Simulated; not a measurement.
The calculation used DFT PBE, scalar-relativistic, plane waves, PAW. Settings: cutoff 420 eV, Γ-centred meshes spaced at most about 0.3 Å⁻¹, and about 0.25 Å⁻¹ or finer for metals (2π included), Gaussian smearing. No spin polarisation.

Temperature and zero-point effects are left out.

Question: Order these relaxed structures of GaSb₂Te₂ by energy, lowest first, with the energy over the lowest of them.
A.

```xyz
5
Lattice="5.3964 0.0000 0.0000 -2.6982 4.6734 0.0000 0.0000 0.0000 8.5160" Properties=species:S:1:pos:R:3 pbc="T T T"
Ga    0.0000    0.0000    4.2580
Sb    0.0000    0.0000    1.2618
Sb    0.0000    0.0000    7.2542
Te    0.0000    3.1156    4.2580
Te    2.6982    1.5578    4.2580
```

B.

```xyz
5
Lattice="5.6234 0.0000 0.0000 -2.8117 4.8700 0.0000 0.0000 0.0000 6.0934" Properties=species:S:1:pos:R:3 pbc="T T T"
Ga    0.0000    0.0000    3.0467
Sb    0.0000    3.2466    3.0467
Sb    2.8117    1.6233    3.0467
Te    0.0000    3.2466    0.0000
Te    2.8117    1.6233    0.0000
```

Answer: B (0 meV/atom), A (295 meV/atom). Forms: B P6/mmm; A P6/mmm. Counting Sb or Te atoms around Ga (for each partner element, those within 1.25 times its shortest distance or 1.15 times the sum of covalent radii, where it is the nearest in units of that sum or under 1.3; the shortest distance is added where it exceeds 1.18 times the sum of covalent radii): B has Ga 6 from 3.2 Å; A has Ga 8. A holds Sb–Sb pairs (shortest 2.52 Å); in B the shortest Sb–Sb distance is 3.25 Å, near bonding range too. Both come from invented guesses. The lowest form computed isn't among them: it has space group Pn-3m (No. 224), 30.9 Å³/atom and lies 10 meV/atom below the best shown. Even the lowest of the cells shown lies +0.22 eV/atom against the elements.

These runs have no spin–orbit coupling, which can matter for Sb and Te. In P6/mmm at 33.4 Å³/atom, P6/mmm at 43.0 Å³/atom an odd number of electrons in the primitive cell allows no gap without spin; a larger cell or a magnetic state could open one. Cells relaxed within their symmetry can be saddle points. Some candidate types were left out of the draw beforehand, so a known form may be missing.
